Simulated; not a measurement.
SrTe (zincblende), relaxed with r2SCAN: 6 runs in a plane-wave code, each a construction of maximally localised Wannier functions. The symmetry is F-43m (No. 216, cubic); a = 7.450 Å in the conventional setting, 51.68 Å³ an atom. Sr has 4 Te at 3.23 Å; Te has 4 Sr at 3.23 Å. These are computed values for a spin-unpolarised cell that may be hypothetical; none is a measurement.

```xyz
2
Lattice="0.0000 3.7248 3.7248 3.7248 0.0000 3.7248 3.7248 3.7248 0.0000" Properties=species:S:1:pos:R:3 pbc="T T T"
Sr    0.0000    0.0000    0.0000
Te    1.8624    1.8624    1.8624
```

Windows count from the top of the filled bands; a dash means that no such window was set (without an outer window there is no disentanglement).

```
functional  SCF mesh  trial orbitals  functions   mesh  window (eV)  frozen (eV)  Ω total (Å²)  Ω invariant (Å²)  largest spread (Å²)  least projectability  interpolation miss of the model's filled bands (eV, to the nearest computed level)
       PBE     6×6×6      Te s, Te p          4  4×4×4            –            –          8.89              7.62                 2.22                  0.93                                                                               0.019
       PBE     6×6×6      Te s, Te p          4  6×6×6            –            –          9.33              8.04                 2.33                  0.92                                                                               0.003
       PBE     6×6×6            Te p          3  4×4×4            –            –          8.90              8.79                 2.97                  0.93                                                                               0.020
    r2SCAN     6×6×6      Te s, Te p          4  4×4×4            –            –          8.72              7.39                 2.18                  0.94                                                                               0.016
    r2SCAN     6×6×6            Te p          3  4×4×4            –            –          8.69              8.60                 2.90                  0.93                                                                               0.016
     HSE06     4×4×4      Te s, Te p          4  4×4×4            –            –          8.63              7.34                 2.16                  0.94                                                                                   –
```

A dash in the last column means that the miss wasn't evaluated.

For Te s, Te p with PBE the spread goes 8.89 Å² (4×4×4), 9.33 Å² (6×6×6): finite differences on a coarse mesh understate it.

Spin-orbit coupling is left out, which matters wherever the heavy atoms make up the band edges.

Timing: 6 timed runs behind this (inputs of 2 atoms) took 3 to 44 s of wall time each (median 4.5 s), on 4 threads of Arm Neoverse V2. Launch command: `dft run input.yaml --threads 4 --pin off --max-ram 3686MiB --backend cpu --events-out ev --progress --plain --runs-dir out`. The hosts were shared, and the program was a development build.
